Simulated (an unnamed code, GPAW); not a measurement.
# Geometry or basis: what sets the conductance of disilanedithiol between two Au chains, part 2 of 3

How well does disilanedithiol between two Au chains conduct once its atoms have relaxed, and how much do cheaper levels lose?

GPAW 26.7.0 and the unnamed code; unnamed-code plane waves; relaxation of the junction with the lead ends held; PAW set soft_1 (the session's first sound run).

So far. Step 2 (Relaxing the atoms): The relaxation lowered the energy of the cell by 1.43 eV.

## (3) Plane waves, PBE

Plane waves give the reference curve, free of the bias of atom-centred orbitals.

This step: unnamed-code plane waves; Landauer transmission by layers, zero bias; PAW set soft_1 (unnamed code).

input.yaml

```yaml
crystal:
  lattice:
    - [13.4022457903, 0.0, 0.0]
    - [0.0, 10.8560781198, 0.0]
    - [0.0, 0.0, 36.5163579055]
  atoms:
    - { symbol: Au, position: [0.5, 0.5, 0.0356004836] }
    - { symbol: Au, position: [0.5, 0.5, 0.1068014507] }
    - { symbol: Au, position: [0.5, 0.5, 0.1780024179] }
    - { symbol: Au, position: [0.5, 0.5, 0.2492033851] }
    - { symbol: Au, position: [0.4417441803, 0.3963183642, 0.3089342796] }
    - { symbol: Au, position: [0.4498421172, 0.4844251371, 0.3743467172] }
    - { symbol: S, position: [0.3911991316, 0.4961704831, 0.4322546776] }
    - { symbol: H, position: [0.4921485254, 0.2785847777, 0.4690471091] }
    - { symbol: Si, position: [0.4953237133, 0.4162068549, 0.4703673112] }
    - { symbol: H, position: [0.6001773845, 0.4588339979, 0.4649598983] }
    - { symbol: H, position: [0.3254985069, 0.438851895, 0.5309349394] }
    - { symbol: Si, position: [0.4326930991, 0.4767613755, 0.5294664078] }
    - { symbol: H, position: [0.4402077695, 0.6127887707, 0.5347429364] }
    - { symbol: S, position: [0.5214981899, 0.3722983935, 0.5675683517] }
    - { symbol: Au, position: [0.4982311426, 0.4394641125, 0.6255081821] }
    - { symbol: Au, position: [0.4306989613, 0.4084893448, 0.6908904178] }
    - { symbol: Au, position: [0.5, 0.5, 0.7507966149] }
    - { symbol: Au, position: [0.5, 0.5, 0.8219975821] }
    - { symbol: Au, position: [0.5, 0.5, 0.8931985493] }
    - { symbol: Au, position: [0.5, 0.5, 0.9643995164] }
kpoints:
  mp_grid: { grid: [1, 1, 2] }
hamiltonian:
  xc: pbe
  pseudopotentials: { kind: paw, paw: { folder: soft_1 } }
scf:
  occupations: { method: fermi_dirac, width: 0.1 }
output:
  transmission:
    leads: [[0, 1]]
    e_range: [-2, 2]
    de: 0.025
    kmesh: [1, 1]
    reduced_basis: true
  write_potential: true
  write_density: true
  volumetric_format: npy
```

On the command line:

```sh
$ dft run input.yaml --threads 4 --pin off --max-ram 8192MiB --backend cpu --events-out ev --progress --plain --runs-dir out
```

Numbers of over 12 decimals in the logs are rounded to 6 here.

Output:

```text
[...]
Crystal: 20 atoms, lattice volume = 5312.978 Å³
Basis set: ecut = 420 eV, 103891 PW (Γ)
Bands: 152, of which v1, the nominal top of the filled ones, is band 126 counted from 1 (125 counted from 0)
Symmetry: 1 space group operations
[...]
k-points: 2
[...]
SCF iter   1: F=—  HF=-160942.615281 eV  |F-HF|=—  |Δ(HF+E_count)|=         —  Δρ=1.69e-2  dr2=1.89e1  ethr=3.10e-3  ⟨swp⟩=9.0  Hψ=1604  notcnv=0  defer=20
[...]
SCF iter  14: F=-160938.206514 eV  HF=-160938.206514 eV  |F-HF|=2.30e-7  |Δ(HF+E_count)|=   6.76e-7  Δρ=5.51e-7  dr2=2.90e-8  ethr=3.97e-11  ⟨swp⟩=21.5  Hψ=1630  notcnv=0
SCF 1 converged in 14 iterations: F = -160938.206514 eV  dr2 = 2.90e-8
[...]
transmission: 6 of 56 steps passed
transmission: 12 of 56 steps passed
[...]
transmission: 56 of 56 steps passed
WARN: The input density's exchange-correlation potential varies sharply where the density is thin. Do not read a vacuum level from v_tot or v_xc, or from such a field of the output density. On a cell that repeats whose density bears no net charge and no dipole along the vacuum's axis use v_es (v_loc + v_h of the components); under efield.dipole_correction with no amplitude use v_es + v_field, which holds any external [...]
SCF converged after 14 iterations
the last check of whether an eigenvalue changes by more than its tolerance under the output density was not made (no_room)
Free energy (F): -160938.206514 eV
[...]
Internal energy: -160937.766916 eV  (E = F + TS)
E sigma→0 (E₀):  -160937.986715 eV
Entropy (-TS):   -0.439598 eV (-21.980 meV/atom)
Fermi energy:    -4.995379 eV
[...]
--- Band table (eV) ---
  k-point 0: bands = [... 122 lower, -5.2896, -5.2527, -5.2050, -5.1392, -5.0260, -4.4716, -3.7732, -2.6736, ... 22 higher]
  k-point 1: bands = [... 122 lower, -5.2671, -5.2543, -5.2378, -5.2021, -4.8925, -4.5872, -3.6843, -2.8102, ... 22 higher]
--- Transmission ---
  basis      : 1277 plane waves across, 56 finite elements along
  points     : 1, standing for a mesh of 1 x 1
  filling    : by the input's occupations and mesh, since the crystals that have channels conduct as metals do. If one of these is a semiconductor, that mesh has misplaced its level
  energies   : 161 from -2.000000 to 2.000000 eV about the Fermi level, 0.025000 eV apart; the leads are filled to 0.000000 eV, and channels, transmission and decay are at 0.000000 eV
  crystal 0  : Au1, at the sites [0, 1], period 2.6000 Å, over 20.80 Å; its Hamiltonian steps by up to 19.0 meV
    offset         : up to 0.0000 Å between an atom of the period and one for which it stands
    filled         : 96.3 meV over the level at which it is neutral
    channels       : 1.000000e0 a spin
    conductance    : 5.4725e13 S/m² at 300 K; may be off by some 0.0 % by where its bands' edges are placed, 69.0 % from the distance to neutral
  junction   : crystal 0 to crystal 0, 0.70 to 34.61 Å
    transmission   : 4.829432e-1 a spin
    conductance    : 2.5513e13 S/m² at 300 K (2.5553e13 on every other energy)
    error estimate : 0.2 % from the energy spacing and 0.0 % from band edges of the leads and from resonances (wavevectors taken as independent; lower de), 10.5 % from the steps of its leads' Hamiltonians or their offsets (lay more layers), 16.2 % from the distance to neutral
    resistance     : 2.0922e-2 Ω µm² beyond half of each lead's own
```

Elapsed: 2.7 h, on 4 threads of Intel Xeon 6975P-C (Granite Rapids), shared host; peak memory 6.7 GiB.

Reading the cycles: dr2 is the Hartree energy of the density residual (eV), the measure of convergence; HF is the Harris–Foulkes estimate of the energy, which meets the free energy F at convergence.

This step gave:

| Property | Result |
| --- | --- |
| lead level | 0 eV from the Fermi level |
| transmission at the Fermi level (one spin) | 0.4829 |
| open channels of the lead at the Fermi level (one spin) | 1 |
| step of the potential along the lead | 19 meV |
| offset of the lead | 0 Å |
| filling of the lead less its bulk value, in size | 96.3 meV |
| conductance | 0.4791 G₀ |

One spin. The transmission, zone mean by energy, zero at the Fermi level:

energy (eV), transmission, zone mean and a bar:
```
   -2.000      0.941 ############################
   -1.975      1.000 ##############################
   -1.900      0.616 ##################
   -1.800      0.571 #################
   -1.700      0.252 #######
   -1.625      0.998 ##############################
   -1.600      0.615 ##################
   -1.500      0.258 #######
   -1.400      0.942 ############################
   -1.300      0.690 #####################
   -1.200      0.428 #############
   -1.125      0.912 ###########################
   -1.100      0.775 #######################
   -1.000      0.889 ###########################
   -0.900      0.907 ###########################
   -0.850      0.991 ##############################
   -0.800      0.949 ############################
   -0.700      0.565 #################
   -0.600      0.292 ########
   -0.500      0.208 ######
   -0.400      0.401 ############
   -0.300      0.872 ##########################
   -0.200      0.665 ####################
   -0.100      0.582 #################
    0.000      0.483 ##############
    0.100      0.344 ##########
    0.200      0.234 #######
    0.300      0.158 ####
    0.400      0.109 ###
    0.500      0.079 ##
    0.600      0.059 #
    0.700      0.046 #
    0.800      0.037 #
    0.900      0.031 
    1.000      0.027 
    1.100      0.024 
    1.200      0.022 
    1.300      0.021 
    1.400      0.020 
    1.500      0.020 
    1.600      0.020 
    1.700      0.022 
    1.800      0.024 
    1.900      0.027 
    2.000      0.032
```

One spin. The open channels, zone mean by energy, zero at the Fermi level:

| energy (eV) | open channels, zone mean |
| --- | --- |
| -2.000 | 3 |
| -1.800 | 3 |
| -1.600 | 3 |
| -1.400 | 5 |
| -1.200 | 5 |
| -1.000 | 6 |
| -0.800 | 4 |
| -0.600 | 4 |
| -0.400 | 4 |
| -0.200 | 3 |
| 0.000 | 1 |
| 0.200 | 1 |
| 0.400 | 1 |
| 0.600 | 1 |
| 0.800 | 1 |
| 1.000 | 1 |
| 1.200 | 1 |
| 1.400 | 1 |
| 1.600 | 1 |
| 1.800 | 1 |
| 2.000 | 1 |

Crystal 0, spin -, k parallel (0, 0); distinct values, listed up to 1.5 1/Å. Table of Im kz of the slowest decaying states by energy, zero at the Fermi level:

| energy (eV) | decay 1 (Å⁻¹) | decay 2 (Å⁻¹) | decay 3 (Å⁻¹) | decay 4 (Å⁻¹) |
| --- | --- | --- | --- | --- |
| -2.000 | 0.625 | 0.713 | 0.713 | 1.42 |
| -1.800 | 0.555 | 0.588 | 0.588 | 1.40 |
| -1.600 | 0.398 | 0.398 | 0.472 | 1.38 |
| -1.400 | 0.368 | 1.37 | 1.38 | 1.41 |
| -1.200 | 0.213 | 1.35 | 1.36 | 1.39 |
| -1.000 | 1.33 | 1.34 | 1.37 | 1.44 |
| -0.800 | 0.336 | 1.31 | 1.32 | 1.35 |
| -0.600 | 0.524 | 1.29 | 1.30 | 1.33 |
| -0.400 | 0.639 | 1.27 | 1.28 | 1.31 |
| -0.200 | 0.0980 | 0.722 | 1.25 | 1.27 |
| 0.000 | 0.120 | 0.121 | 0.249 | 0.787 |
| 0.200 | 0.196 | 0.196 | 0.339 | 0.841 |
| 0.400 | 0.244 | 0.244 | 0.407 | 0.885 |
| 0.600 | 0.279 | 0.279 | 0.463 | 0.924 |
| 0.800 | 0.305 | 0.306 | 0.509 | 0.957 |
| 1.000 | 0.326 | 0.326 | 0.549 | 0.986 |
| 1.200 | 0.342 | 0.342 | 0.583 | 1.01 |
| 1.400 | 0.354 | 0.354 | 0.613 | 1.04 |
| 1.600 | 0.362 | 0.362 | 0.639 | 1.06 |
| 1.800 | 0.367 | 0.367 | 0.662 | 1.04 |
| 2.000 | 0.369 | 0.369 | 0.683 | 1.02 |

Crystal 0, spin -, k parallel (0, 0). The Re kz of states that move upwards by energy, zero at the Fermi level:

| energy (eV) | channel 1 (Å⁻¹) | channel 2 (Å⁻¹) | channel 3 (Å⁻¹) | channel 4 (Å⁻¹) | channel 5 (Å⁻¹) | channel 6 (Å⁻¹) |
| --- | --- | --- | --- | --- | --- | --- |
| -2.000 | -0.695 | -0.695 | 0.643 | - | - | - |
| -1.800 | -0.630 | -0.630 | 0.671 | - | - | - |
| -1.600 | -0.570 | -0.570 | 0.700 | - | - | - |
| -1.400 | -0.512 | -0.512 | 0.252 | 0.252 | 0.731 | - |
| -1.200 | -0.455 | -0.455 | 0.593 | 0.593 | 0.765 | - |
| -1.000 | -0.398 | -0.398 | 0.215 | 0.805 | 0.904 | 0.904 |
| -0.800 | -0.340 | -0.340 | 0.371 | 0.852 | - | - |
| -0.600 | -0.278 | -0.278 | 0.476 | 0.915 | - | - |
| -0.400 | -0.207 | -0.207 | 0.557 | 1.01 | - | - |
| -0.200 | -0.112 | -0.112 | 0.621 | - | - | - |
| 0.000 | 0.672 | - | - | - | - | - |
| 0.200 | 0.713 | - | - | - | - | - |
| 0.400 | 0.747 | - | - | - | - | - |
| 0.600 | 0.777 | - | - | - | - | - |
| 0.800 | 0.804 | - | - | - | - | - |
| 1.000 | 0.828 | - | - | - | - | - |
| 1.200 | 0.851 | - | - | - | - | - |
| 1.400 | 0.872 | - | - | - | - | - |
| 1.600 | 0.892 | - | - | - | - | - |
| 1.800 | 0.912 | - | - | - | - | - |
| 2.000 | 0.931 | - | - | - | - | - |

The electrostatic potential energy of an electron (with the applied field's), less the Fermi level, planar mean oscillates, so the rows of the table below give means over windows of 2.48 Å about each position, cut where the curve ends. Its first 14 maxima inside the range that stand out by 2 % of the span (Å: eV): 2.6: 6.15, 5.3: 6.11, 7.7: 6.04, 10.2: 5.77, 12.4: 5.80, 14.8: 5.77, 16.4: 5.22, 18.3: 5.61, 20.2: 5.22, 21.8: 5.77, 24.1: 5.79, 26.3: 5.77, 28.8: 6.04, 31.3: 6.11. Its first 14 minima: 1.3: 5.28, 3.9: 5.25, 6.6: 5.22, 9.1: 5.09, 11.2: 5.02, 13.7: 4.98, 16.1: 5.16, 17.1: 4.85, 19.4: 4.84, 20.4: 5.16, 22.8: 4.98, 25.3: 5.02, 27.5: 5.09, 29.9: 5.22.

The electrostatic potential energy of an electron (with the applied field's), less the Fermi level, planar mean by z; means over each step:

| z (Å) | electrostatic potential energy of an electron (with the applied field's), less the Fermi level, planar mean (eV) |
| --- | --- |
| 1.24 | 5.70 |
| 3.72 | 5.68 |
| 6.20 | 5.65 |
| 8.68 | 5.54 |
| 11.16 | 5.40 |
| 13.64 | 5.38 |
| 16.12 | 5.20 |
| 18.60 | 5.22 |
| 21.08 | 5.39 |
| 23.56 | 5.37 |
| 26.04 | 5.35 |
| 28.52 | 5.61 |
| 31.00 | 5.69 |
| 33.48 | 5.72 |
| 35.96 | 5.58 |

The valence density, planar mean oscillates, so the rows of the table below give means over windows of 2.48 Å about each position, cut where the curve ends. Its maxima inside the range that stand out by 2 % of the span (Å: e/Å³): 1.3: 0.119, 3.9: 0.118, 6.6: 0.117, 9.1: 0.118, 11.2: 0.119, 13.7: 0.118, 16.2: 0.0312, 20.3: 0.0312, 22.8: 0.118, 25.3: 0.119, 27.5: 0.118, 29.9: 0.117, 32.6: 0.118, 35.2: 0.119. Its minima: 2.6: 0.00848, 5.3: 0.00851, 7.7: 0.00864, 10.2: 0.0150, 12.4: 0.0113, 14.8: 0.0149, 18.3: 0.0120, 21.8: 0.0149, 24.0: 0.0113, 26.3: 0.0149, 28.8: 0.00864, 31.3: 0.00851, 33.9: 0.00848.

Valence density, planar mean against z; means over each step:

| z (Å) | valence density, planar mean (e/Å³) |
| --- | --- |
| 1.24 | 0.0523 |
| 3.72 | 0.0522 |
| 6.20 | 0.0521 |
| 8.68 | 0.0522 |
| 11.16 | 0.0542 |
| 13.64 | 0.0534 |
| 16.12 | 0.0271 |
| 18.60 | 0.0195 |
| 21.08 | 0.0262 |
| 23.56 | 0.0550 |
| 26.04 | 0.0636 |
| 28.52 | 0.0477 |
| 31.00 | 0.0484 |
| 33.48 | 0.0493 |
| 35.96 | 0.0673 |

The largest of the program's own error estimates on the conductance is 16 %. T at the Fermi level is 0.483 of 1 open channels a spin, without spin-orbit coupling, which is large for these atoms.

## (4) GPAW, dzp

Localised orbitals split the wire into layers that couple to their neighbours alone, which is what the Green's function method needs; double zeta with polarisation is the usual level for numbers.

This step: GPAW LCAO, PAW setups; Landauer transmission from Green's functions with principal layers (ASE), zero bias (GPAW 26.7.0).

run.py

```python
import json
import numpy as np
from ase import Atoms
from ase.transport.calculators import TransportCalculator
from gpaw import GPAW, FermiDirac
from gpaw.lcao.tools import get_lcao_hamiltonian
from scipy.linalg import eigh

# The junction with lead layers at both ends, along the third cell vector
device = Atoms(
    ['Au', 'Au', 'Au', 'Au', 'Au', 'Au', 'S', 'H', 'Si', 'H', 'H', 'Si', 'H', 'S', 'Au', 'Au', 'Au', 'Au', 'Au', 'Au'],
    positions=[
        [6.70112, 5.42804, 1.30000],
        [6.70112, 5.42804, 3.90000],
        [6.70112, 5.42804, 6.50000],
        [6.70112, 5.42804, 9.10000],
        [5.92036, 4.30246, 11.28115],
        [6.02889, 5.25896, 13.66978],
        [5.24295, 5.38647, 15.78437],
        [6.59590, 3.02434, 17.12789],
        [6.63845, 4.51837, 17.17610],
        [8.04372, 4.98114, 16.97864],
        [4.36241, 4.76421, 19.38781],
        [5.79906, 5.17576, 19.33418],
        [5.89977, 6.65248, 19.52686],
        [6.98925, 4.04170, 20.72553],
        [6.67742, 4.77086, 22.84128],
        [5.77233, 4.43459, 25.22880],
        [6.70112, 5.42804, 27.41636],
        [6.70112, 5.42804, 30.01636],
        [6.70112, 5.42804, 32.61636],
        [6.70112, 5.42804, 35.21636]],
    cell=[[13.40225, 0.0, 0.0], [0.0, 10.85608, 0.0], [0.0, 0.0, 36.51636]],
    pbc=True)

# One principal layer of the lead: the first 3 atoms of the device
lead = Atoms(
    ['Au', 'Au', 'Au'],
    positions=[
        [6.70112, 5.42804, 1.30000],
        [6.70112, 5.42804, 3.90000],
        [6.70112, 5.42804, 6.50000]],
    cell=[[13.40225, 0.0, 0.0], [0.0, 10.85608, 0.0], [0.0, 0.0, 7.8]],
    pbc=True)

settings = dict(mode='lcao', basis='dzp', xc='PBE', h=0.2,
                occupations=FermiDirac(0.1), maxiter=250,
                mixer=dict(beta=0.1, nmaxold=8, weight=100.0),
                convergence=dict(density=0.0001))
energies = np.arange(-2, 2 + 1e-9, 0.025)
eta = 0.0001
n1, n2 = 1, 1
# k and -k transmit alike, so half of the mesh across the current serves
mesh = [(i, j) for i in range(n1) for j in range(n2) if (i, j) <= (-i % n1, -j % n2)]
weights = np.array([1 if (i, j) == (-i % n1, -j % n2) else 2 for i, j in mesh]) / (n1 * n2)

# [... helper functions left out ...]
fermi_lead = ground_state(lead, (1, 1, 15), 'lead.txt')
fermi_device = ground_state(device, (1, 1, 2), 'device.txt')
# [... loop over the mesh left out, but for ...]
        # Shift the lead onto the potential of the device's first layer
        shift = ((H[:, 0, 0] - H0[:, 0, 0]) / S0[0, 0]).real.mean()
# [...]
kT = 8.617333e-5 * 300
bias = [0.1, 0.2, 0.5, 1.0, 1.5, 2.0]
# [... integrals and printing left out ...]
```

On the command line:

```sh
$ OMP_NUM_THREADS=1 OPENBLAS_NUM_THREADS=1 python run.py
```

Output:

```text
basis functions: device 252, principal layer 45
Fermi level: lead -5.1454 eV, device -4.8821 eV; lead shifted by -0.0050 eV
largest coupling past the next layer 2.46e-07 eV, largest misfit of the first layer 0.081 eV
  E-E_F (eV)   T (one spin)  [channel counts left out]
    -2.000    9.9222e-01
    -1.975    9.4985e-01
    -1.950    8.0680e-01
    -1.925    7.1307e-01
    -1.900    6.5552e-01
    -1.875    5.7171e-01
    -1.850    4.3913e-01
    -1.825    2.6867e-01
    -1.800    1.6961e-01
    -1.775    2.3028e-01
    -1.750    9.4387e-01
    -1.725    9.5941e-01
    -1.700    9.3070e-01
    -1.675    9.8173e-01
    -1.650    9.5546e-01
    -1.625    7.2543e-01
[...]
1.825    1.9273e-02
     1.850    1.9732e-02
     1.875    2.0237e-02
     1.900    2.0793e-02
     1.925    2.1403e-02
     1.950    2.2072e-02
     1.975    2.2803e-02
     2.000    2.3603e-02
conductance at 300 K: 0.44525 G0 a cell; thermopower 20.93 uV/K
current from the zero-bias T(E) at 0.1 V: 3.4358 uA
current from the zero-bias T(E) at 0.2 V: 6.7853 uA
current from the zero-bias T(E) at 0.5 V: 17.459 uA
current from the zero-bias T(E) at 1.0 V: 28.99 uA
current from the zero-bias T(E) at 1.5 V: 33.697 uA
current from the zero-bias T(E) at 2.0 V: 48.575 uA
```

Numbers from this step:

```yaml
conductance: 0.4453 G₀
largest_coupling_past_the_next_principal_layer: 2.46e-7 eV
largest_misfit_of_the_first_principal_layer: 0.08059 eV
shift_that_aligns_the_lead: -0.005032 eV
basis_functions_of_the_junction: 252
basis_functions_of_a_principal_layer: 45
transmission_at_the_fermi_level_one_spin: 0.4493
```

One spin. Transmission, zone mean against energy, zero at the Fermi level:

| energy (eV) | transmission, zone mean |
| --- | --- |
| -2.000 | 0.992 |
| -1.900 | 0.656 |
| -1.800 | 0.170 |
| -1.700 | 0.931 |
| -1.675 | 0.982 |
| -1.600 | 0.497 |
| -1.500 | 0.797 |
| -1.475 | 0.956 |
| -1.400 | 0.146 |
| -1.325 | 0.984 |
| -1.300 | 0.503 |
| -1.200 | 0.265 |
| -1.100 | 0.923 |
| -1.000 | 0.995 |
| -0.975 | 0.997 |
| -0.900 | 0.870 |
| -0.800 | 0.548 |
| -0.700 | 0.242 |
| -0.600 | 0.138 |
| -0.500 | 0.119 |
| -0.400 | 0.289 |
| -0.300 | 0.879 |
| -0.250 | 0.977 |
| -0.200 | 0.764 |
| -0.100 | 0.538 |
| 0.000 | 0.449 |
| 0.100 | 0.307 |
| 0.200 | 0.203 |
| 0.300 | 0.136 |
| 0.400 | 0.0936 |
| 0.500 | 0.0673 |
| 0.600 | 0.0504 |
| 0.700 | 0.0392 |
| 0.800 | 0.0316 |
| 0.900 | 0.0264 |
| 1.000 | 0.0228 |
| 1.100 | 0.0202 |
| 1.200 | 0.0185 |
| 1.300 | 0.0173 |
| 1.400 | 0.0167 |
| 1.500 | 0.0166 |
| 1.600 | 0.0168 |
| 1.700 | 0.0176 |
| 1.800 | 0.0189 |
| 1.900 | 0.0208 |
| 2.000 | 0.0236 |

Not self-consistent under bias; the bias window is split evenly. The current through one cell, from the zero-bias transmission by bias:

| bias (V) | current through one cell, from the zero-bias transmission (μA) |
| --- | --- |
| 0.100 | 3.44 |
| 0.200 | 6.79 |
| 0.500 | 17.5 |
| 1.000 | 29.0 |
| 1.500 | 33.7 |
| 2.000 | 48.6 |

Transmission of the three most open eigenchannels against energy, zero at the Fermi level:

| energy (eV) | channel 1 | channel 2 | channel 3 |
| --- | --- | --- | --- |
| -2.000 | 0.992 | 6.0e-4 | 1.1e-6 |
| -1.900 | 0.655 | 6.6e-4 | 1.3e-7 |
| -1.800 | 0.168 | 0.00182 | 2.8e-5 |
| -1.700 | 0.930 | 2.4e-4 | 1.2e-7 |
| -1.600 | 0.497 | 4.6e-5 | 3.2e-6 |
| -1.500 | 0.797 | 1.3e-6 | 1.1e-8 |
| -1.400 | 0.145 | 7.2e-4 | 3.6e-5 |
| -1.300 | 0.503 | 2.4e-4 | 2.0e-5 |
| -1.200 | 0.261 | 0.00345 | 1.2e-4 |
| -1.100 | 0.918 | 0.00343 | 0.00180 |
| -1.000 | 0.993 | 0.00204 | 8.9e-4 |
| -0.900 | 0.869 | 6.5e-4 | 4.1e-4 |
| -0.800 | 0.547 | 2.3e-4 | 9.5e-5 |
| -0.700 | 0.241 | 2.3e-4 | 1.2e-5 |
| -0.600 | 0.138 | 3.4e-4 | 3.1e-6 |
| -0.500 | 0.118 | 5.5e-4 | 1.0e-6 |
| -0.400 | 0.288 | 5.0e-4 | 3.5e-7 |
| -0.300 | 0.879 | 1.5e-4 | 1.3e-7 |
| -0.200 | 0.764 | 1.4e-5 | 3.6e-8 |
| -0.100 | 0.538 | 3.3e-12 | 0 |
| 0.000 | 0.449 | 0 | 0 |
| 0.100 | 0.307 | 0 | 0 |
| 0.200 | 0.203 | 0 | 0 |
| 0.300 | 0.136 | 0 | 0 |
| 0.400 | 0.0936 | 0 | 0 |
| 0.500 | 0.0673 | 0 | 0 |
| 0.600 | 0.0504 | 0 | 0 |
| 0.700 | 0.0392 | 0 | 0 |
| 0.800 | 0.0316 | 0 | 0 |
| 0.900 | 0.0264 | 0 | 0 |
| 1.000 | 0.0228 | 0 | 0 |
| 1.100 | 0.0202 | 0 | 0 |
| 1.200 | 0.0185 | 0 | 0 |
| 1.300 | 0.0173 | 0 | 0 |
| 1.400 | 0.0167 | 0 | 0 |
| 1.500 | 0.0166 | 0 | 0 |
| 1.600 | 0.0168 | 0 | 0 |
| 1.700 | 0.0176 | 0 | 0 |
| 1.800 | 0.0189 | 0 | 0 |
| 1.900 | 0.0208 | 0 | 0 |
| 2.000 | 0.0236 | 0 | 0 |

At the Fermi level T is 0.449 against 0.483 in plane waves. Couplings past the next layer reach 2.5e-7 eV, small enough to drop; the matrix elements of the cell's first layer differ from the bulk lead's by up to 0.081 eV. That layer keeps its own values in the calculation, and only beyond it is the lead taken as perfect. The Fermi levels of lead and junction count from different zeros of potential, one for each periodic cell; with both set to zero, the small remaining shift is what aligns them. Without spin-orbit coupling, which is large for these atoms, channel counts and T are those of the scalar-relativistic bands. By hand: G = 0.4453 × 77.48 μS = 34.5 μS, a resistance of 29.0 kΩ; at 0.1 V a linear junction would pass 3.45 μA, and the integral over the bias window gives 3.44 μA.

(Continued in part 3 of 3.)

[Logs are printed without paths, hosts, clocks, repeated set-up lines and the standing remarks that a program may print on its own settings, such as how far it seeks lower states.]

[Hosts, paths, dates, database ids (printed as entryN), source tags and the programs' standing remarks are cut or masked in the printed files.]
